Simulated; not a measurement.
Free-standing sheet of SiTe$_{2}$ (a trial structure of the 1H type), relaxed with PBE+D3(BJ):

```xyz
3
Lattice="3.5287 0.0000 0.0000 -1.7643 3.0559 0.0000 0.0000 0.0000 32.0000" Properties=species:S:1:pos:R:3 pbc="T T F"
Si    0.0000    0.0000   16.0000
Te    0.0000    2.0373   17.8986
Te    0.0000    2.0373   14.1014
```

Theory: DFT PBE+D3(BJ), scalar-relativistic, plane waves, PAW. Cutoff 420 eV; k points 12×12×1 on the computed 3-atom cell (Γ-centred); Gaussian smearing, width 0.10 eV; no spin polarisation. The sheet is isolated along c (Coulomb cut-off).

For this level, the band gap on the sampled k points is none (metal or semimetal) and the work function is 4.79 eV.

Q: What does PBE+D3(BJ) with spin-orbit coupling give at the same atoms (12×12×1 mesh, 420 eV)?

A: Band gap on the sampled k points none (metal or semimetal); work function 4.78 eV.

Of two timed runs behind this (inputs of 3 atoms), the shorter needed 59 s of wall time and the longer 3.6 min, on one thread of Arm Neoverse V2. The hosts were shared, and the program was a development build.
